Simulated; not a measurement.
# ThSb (WC type): equation of state

One table from this session's results is given with a row withheld; the runs are named, their logs left out.

Program: an electronic-structure code. Level of theory: DFT PBEsol, scalar-relativistic, plane waves, PAW. These are calculated values, not measurements.

1 further run of the same task is left out (it didn't finish).

### The system as given

The structure is hexagonal, space group P-6m2 (No. 187). Conventional cell: a = 4.173 Å, b = 4.173 Å, c = 4.144 Å, α = 90.00°, β = 90.00°, γ = 120.00°. Th (site symmetry -6m2) has 6 Sb at 3.18 Å as nearest neighbours. Sb (site symmetry -6m2) is surrounded by 6 Th at 3.18 Å.

As a file:

```cif
data_structure
_symmetry_space_group_name_H-M 'P-6m2'
_symmetry_Int_Tables_number 187
_cell_length_a 4.1731
_cell_length_b 4.1731
_cell_length_c 4.1444
_cell_angle_alpha 90.000
_cell_angle_beta 90.000
_cell_angle_gamma 120.000
_cell_volume 62.50
loop_
_atom_site_label
_atom_site_type_symbol
_atom_site_symmetry_multiplicity
_atom_site_Wyckoff_symbol
_atom_site_fract_x
_atom_site_fract_y
_atom_site_fract_z
_atom_site_occupancy
Th1 Th 1 a 0.00000 0.00000 0.00000 1
Sb1 Sb 1 f 0.66667 0.33333 0.50000 1
```

An earlier run at PBEsol left this cell at 31.252 Å³/atom and -0.03 GPa (8×8×8 mesh).

Volume factors to run: 0.980, 1.020, 0.960, 1.040.

The first run:

Contents of input.yaml:

```yaml
crystal:
  lattice:
    - [4.1450517795, 0.0, 0.0]
    - [-2.0725258898, 3.589720141, 0.0]
    - [0.0, 0.0, 4.1165978589]
  atoms:
    - { symbol: Th, position: [0.0, 0.0, 0.0] }
    - { symbol: Sb, position: [0.6666666667, 0.3333333333, 0.5] }
basis:
  ecutwfc: 420
  ecutrho_ratio: 4
kpoints:
  mp_grid: { grid: [8, 8, 8] }
hamiltonian:
  xc: pbesol
scf:
  occupations: { method: gaussian, width: 0.05 }
output:
  forces: true
  stress: true
  eigenvalues: true
relax:
  f_tol: 0.01
  max_steps: 40
  cell: { stress_tol: 0.1, fix: [volume] }
```

Command:

```sh
$ dft run input.yaml --threads 4 --pin off --max-ram 4096MiB --backend cpu --events-out ev --progress --plain --runs-dir out
```

Among the steps run: At 0.980 of the relaxed volume; Scaling the volume by 1.020; At 0.960 of the relaxed volume; At 1.040 of the relaxed volume.

One of the session's tables, all rows but one given; the rest of the session is left out.

It belongs to the step «The fit». 

| volume (Å³/atom) | energy (meV/atom) | pressure (GPa) |
| --- | --- | --- |
| 30.002 | 12.45 | 3.31 |
| 30.627 | 3.00 | 1.58 |
| 31.252 | 0.00 | -0.03 |
| 31.877 | ? | ? |
| 32.502 | 11.04 | -2.74 |

Q: Estimate the row for volume (Å³/atom) = 31.877 from the others.

Worked estimate for «energy (meV/atom)». A straight line through the neighbours (31.252, 0.00) and (32.502, 11.04) gives 0.00 + (11.04 − 0.00) × (31.877 − 31.252) / (32.502 − 31.252) = 5.52; a parabola fitted to 3 rows on both sides gives 2.68.

As computed: energy (meV/atom): 2.84; pressure (GPa): -1.43. In «energy (meV/atom)» the line misses by +2.68 and the parabola by -0.16.

Wall time of the runs with 2 atoms in the input, where recorded: PBEsol fixed-volume relaxation (4 runs), 16 to 17 s each; PBEsol single point, 17 s. They ran on 4 threads (processor not recorded). This isn't a like-for-like benchmark. The program was a development build.
